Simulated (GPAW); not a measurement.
CuO:

```
Cu O
1.0
     2.55255    0.00000    0.00000
     0.00000    2.55255    0.00000
     0.00000    0.00000    2.55255
Cu O
1 1
Direct
  0.00000 0.00000 0.00000
  0.50000 0.50000 0.50000
```

Measurements of this composition are mostly on another form, of space group No. 15.

* Program: GPAW 26.7.0
* Task: relaxation of cell and atoms
* Functional: PBEsol
* Potentials or basis: PAW data sets generated in the run's folder for this functional
* Cutoff: 800 eV
* Basis: pw
* k mesh: 10 × 10 × 10
* Occupations: fermi-dirac, width 0.05 eV
* Spin: no spin polarisation

At the start: pressure 11.8 GPa; volume 8.32 Å³/atom.

Problem. Where does the relaxation end?

Solution. Over 4 steps the energy falls by 17.3 meV/atom and the volume is 8.75 Å³/atom (+5.2 %); space group Pm-3m (No. 221, to 0.05 Å).

Step by step:
```csv
step,energy change (eV),largest force (eV/Å),pressure (GPa),volume (Å³)
1,0.0000,0.0000,11.79,16.63
2,-0.0149,0.0000,8.49,16.85
3,-0.0343,0.0000,0.53,17.46
4,-0.0345,0.0000,0.03,17.50
```

Final structure:
```xyz
2
Lattice="2.5962 0.0000 0.0000 0.0000 2.5962 0.0000 0.0000 0.0000 2.5962" Properties=species:S:1:pos:R:3 pbc="T T T"
Cu    0.0000    0.0000    0.0000
O     1.2981    1.2981    1.2981
```

Caveat: with this Cu data set, volumes or pressures lay over 1.5 % or 2 GPa off other programs in two to four cells of ten; the real-space grid changes only in steps as the cell moves; an odd number of electrons without spin polarisation forces a metal; a magnetic or distorted state may lie lower; the run has no spin polarisation.

Time and hardware: the PBEsol cell relaxation behind this (2 atoms in its input) took 2.4 min on one thread of Intel Xeon Platinum 8259CL (Skylake/Cascade Lake). The host was shared, so the time is rough.
